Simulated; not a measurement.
Method: DFT PBE, scalar-relativistic, plane waves, PAW. Settings: cutoff 420 eV, Γ-centred meshes spaced at most about 0.3 Å⁻¹, and about 0.25 Å⁻¹ or finer for metals (2π included), Gaussian smearing. No spin polarisation.

All energies are static (0 K, no zero-point motion).

Compare these two cells of ZrSi4Pd, each relaxed at this level.

A.

```yaml
crystal:
  lattice:
    - [3.03478, 0.00000, 0.00000]
    - [-1.51739, 2.62820, 0.00000]
    - [0.00000, 0.00000, 12.02997]
  atoms:
    - { symbol: Zr, position: [0.00000, 0.00000, 0.50000] }
    - { symbol: Si, position: [0.66667, 0.33333, 0.15387] }
    - { symbol: Si, position: [0.33333, 0.66667, 0.31275] }
    - { symbol: Si, position: [0.33333, 0.66667, 0.68725] }
    - { symbol: Si, position: [0.66667, 0.33333, 0.84613] }
    - { symbol: Pd, position: [0.00000, 0.00000, 0.00000] }
```

B.

```yaml
crystal:
  lattice:
    - [0.00000, 3.56508, 3.56508]
    - [3.56508, 0.00000, 3.56508]
    - [3.56508, 3.56508, 0.00000]
  atoms:
    - { symbol: Zr, position: [0.75000, 0.75000, 0.75000] }
    - { symbol: Si, position: [0.87956, 0.37348, 0.37348] }
    - { symbol: Si, position: [0.37348, 0.87956, 0.37348] }
    - { symbol: Si, position: [0.37348, 0.37348, 0.87956] }
    - { symbol: Si, position: [0.37348, 0.37348, 0.37348] }
    - { symbol: Pd, position: [0.00000, 0.00000, 0.00000] }
```

Question: Which would you expect to be lower, and how large is the difference?

Answer: They are level within the accuracy (3 meV/atom apart, with B the lower in these runs). A has space group P-6m2 (No. 187), 16.0 Å³/atom and no gap on its mesh; B has space group F-43m (No. 216), 15.1 Å³/atom and no gap. Counting Si atoms around Pd and Zr (those within 1.25 times the shortest such distance or 1.15 times the sum of covalent radii; the shortest distance is added where it is long for a bond), A has Zr 6, Pd 6 and B has Zr 12, Pd 12 from 3.0 Å. B holds Si–Si bonds in all directions (shortest 2.49 Å); in A the shortest Si–Si distance is 2.59 Å, near bonding range too. In A, Zr is surrounded by 6 Si at 2.85 Å and 6 Zr at 3.03 Å; Si on its first site has 3 Pd at 2.55 Å, 3 Si at 2.59 Å and 6 Si at 3.03 Å; Pd is surrounded by 6 Si at 2.55 Å and 6 Pd at 3.03 Å; 1 more site not described. In B, Zr is surrounded by 12 Si at 2.96 Å and 4 Pd at 3.09 Å; around Si lie 6 Si at 2.49–2.55 Å, 3 Pd at 2.95 Å and 3 Zr at 2.96 Å; Pd is surrounded by 12 Si at 2.95 Å and 4 Zr at 3.09 Å. Both come from invented guesses. The lowest form computed isn't among them: it has space group P4/mmm (No. 123), 15.5 Å³/atom and lies 194 meV/atom below the best shown.

The k mesh leaves some 4 meV/atom of noise in the energy of each metallic cell. Cells relaxed within their symmetry can be saddle points. Some candidate types were left out of the draw beforehand, so a known form may be missing.
